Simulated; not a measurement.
Cu2O3: energy above lowest point and pressure against volume per atom

All results are calculated (development build). Equation of state of a cubic crystal from periodic Kohn-Sham density functional theory without spin; pressure corrected for the finite basis.

Cell of the first row (space group Pn-3m, No. 224):
```
cell vectors (Å)
   4.6362     0.0000     0.0000
   0.0000     4.6362     0.0000
   0.0000     0.0000     4.6362
atoms (fractions of the cell vectors)
Cu  0.25000  0.25000  0.25000
Cu  0.75000  0.75000  0.25000
Cu  0.75000  0.25000  0.75000
Cu  0.25000  0.75000  0.75000
O   0.50000  0.00000  0.00000
O   0.00000  0.50000  0.00000
O   0.00000  0.00000  0.50000
O   0.50000  0.50000  0.00000
O   0.50000  0.00000  0.50000
O   0.00000  0.50000  0.50000
```

Settings of every row: formula Cu2O3; structure type cubic X2O3; functional PBE; spin treatment none; k mesh 12x12x12; occupation method fermi-dirac; occupation width 0.061225619 eV; wave cutoff 700 eV; datasets soft-1 PAW; density cutoff ratio 4.

Limits: a cubic model structure, not a phase known at ambient conditions; modest k-mesh, values are not fully converged in k; no spin polarisation, a magnetic state may lie lower.

```csv
row,volume per atom (Å³),energy above lowest point (meV/atom),pressure (GPa)
1,9.965,9.22,7.335
2,10.173,?,?
3,10.38,0,0.062
4,10.588,1.94,-2.994
5,10.796,7.62,-5.719
6,11.003,16.63,-8.145
```

Question: what energy above lowest point and pressure should row 2 give?

Worked fit of energy above lowest point. Take u = (V_r/V)^(2/3) − 1 with V_r = 10.588 Å³ an atom, which is twice the finite (Eulerian) strain; such expansions in the strain, on which the Birch-Murnaghan equation of state is built, carry the rest volume and the bulk modulus. The shown rows have u = 0.04126, 0.01331, 0, -0.01289, -0.02531. Least squares give energy above lowest point = 1.921 − 293.44 × u + 11395.2 × u² meV/atom; a straight line predicts inner rows, each left out in turn, worse (root mean square 6.2 against 0.047 meV/atom). The rows lie off it by 0.01, -0.03, 0.02, 0.02, -0.02. Its lowest point lies at u = 0.0129, or V = 10.39 Å³ an atom, and the curvature there gives the bulk modulus at fixed shape and fractions, B = (4/9)(1 + u)² E″(u)/V = 160 GPa. The withheld row has u = 0.02701, so the fit gives 1.921 − 293.44 × (0.02701) + 11395.2 × (0.02701)² = 2.31 meV/atom.

The calculation gave 2.26 meV/atom. The fit lies 0.05 meV/atom (2.2 % of the value, 0.3 % of the column's range) above it; its largest miss of a shown row is 0.03 meV/atom.

Worked fit of pressure. Take u = (V_r/V)^(2/3) − 1 with V_r = 10.588 Å³ an atom, which is twice the finite (Eulerian) strain; such expansions in the strain, on which the Birch-Murnaghan equation of state is built, carry the rest volume and the bulk modulus. The shown rows have u = 0.04126, 0.01331, 0, -0.01289, -0.02531. Least squares give pressure = −2.9971 + 221.096 × u + 709.2 × u² GPa; a straight line predicts inner rows, each left out in turn, worse (root mean square 0.39 against 0.014 GPa). The rows lie off it by 0.002, -0.009, 0.003, 0.010, -0.006 (root mean square 0.0068 GPa). The pressure vanishes at u = 0.0130, or V = 10.38 Å³ an atom, and there the bulk modulus at fixed shape and fractions is B = −V dP/dV = (2/3)(1 + u) dP/du = 162 GPa. The withheld row has u = 0.02701, so the fit gives −2.9971 + 221.096 × (0.02701) + 709.2 × (0.02701)² = 3.492 GPa.

The calculation gave 3.49 GPa. The fit lies 0.002 GPa (0.013 % of the column's range) above it; its largest miss of a shown row is 0.010 GPa.
